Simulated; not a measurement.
**In3SbN2 (ordering on zincblende) by several functionals**

All numbers come from an electronic-structure code. Note: simulated data, non-magnetic, for a generated structure that need not be the stable one.

The cell is In3SbN2, ordered on the zincblende lattice (Imm2) with 6 atoms a cell; cell and atoms were relaxed with r2SCAN. Around N lie 4 In at 2.19–2.22 Å; around In lie 3 N at 2.19–2.22 Å and 1 Sb at 2.83 Å; around Sb lie 4 In at 2.81–2.83 Å; around In lie 2 N at 2.19 Å and 2 Sb at 2.81 Å.

Space group Imm2 (No. 44). a = 3.734 Å, b = 11.725 Å, c = 5.596 Å, α = 90.00°, β = 90.00°, γ = 90.00°
```json
{"atom": "N", "site": "4d", "symmetry": "m..", "x": "0.0000", "y": "0.3239", "z": "0.9960"}
{"atom": "In", "site": "4d", "symmetry": "m..", "x": "0.5000", "y": "0.2998", "z": "0.2039"}
{"atom": "Sb", "site": "2a", "symmetry": "mm2", "x": "0.0000", "y": "0.0000", "z": "0.9873"}
{"atom": "In", "site": "2b", "symmetry": "mm2", "x": "0.5000", "y": "0.0000", "z": "0.3628"}
```

Relaxed lattice by functional, symmetry kept:

| functional | k mesh | a (Å) | b (Å) | c (Å) | volume (Å³/atom) |
| --- | --- | --- | --- | --- | --- |
| PBE | 8×8×8 | 3.759 | 11.839 | 5.679 | 21.06 |
| r2SCAN | 8×8×8 | 3.734 | 11.725 | 5.596 | 20.41 |

On this one geometry the levels give:
```json
{"level": "PBE", "k mesh": "8×8×8", "gap (eV)": "none (overlap 0.87)", "kind": "–", "edges": "–", "least direct gap (eV)": "–"}
{"level": "PBE+SOC", "k mesh": "8×8×8", "gap (eV)": "none (overlap 0.83)", "kind": "–", "edges": "–", "least direct gap (eV)": "–"}
{"level": "r2SCAN", "k mesh": "8×8×8", "gap (eV)": "none (overlap 0.90)", "kind": "–", "edges": "–", "least direct gap (eV)": "–"}
```
All runs use a smearing of 0.02 eV.
Wave cutoffs: 420 eV, 500 eV (r2SCAN).
Points off the special ones are mesh points or PBE's searched band edges, reused at the other levels.

r2SCAN gives no gap: the lowest nominally empty band dips 0.90 eV below the top of the last filled one (its bottom at Σ₀–Γ (0.70 of the way from Σ₀), the top at k = (1/8, 1/4, -1/4)), so the cell is a metal or semimetal at this level. With PBE+SOC the bands overlap by 0.83 eV (counted from 1, band 64 peaks at Γ–Λ₀ (0.60 of the way from Γ) and band 65 bottoms out at Σ₀–Γ (0.70 of the way from Σ₀)): no gap.

No level opens a gap, but no hybrid is among them, and semilocal functionals can close a real gap.

Only the levels marked +SOC include spin-orbit coupling.

Coordinates of k points refer to the reciprocal vectors of the primitive cell of the runs.

Timing: 5 timed runs behind this (inputs of 6 atoms) needed 18 s to 2.4 min of wall time each (median 90 s), on 4 threads of Arm Neoverse V1. Of these: PBE band structure, 18 s; r2SCAN single point, 34 s; PBE relaxation, 1.9 min; r2SCAN relaxation, 2.4 min. Launch command: `dft run input.yaml --threads 4 --pin off --max-ram 6451MiB --backend cpu --events-out ev --progress --plain --runs-dir out`. This isn't a like-for-like benchmark. The hosts were shared with other jobs. The program was a development build.
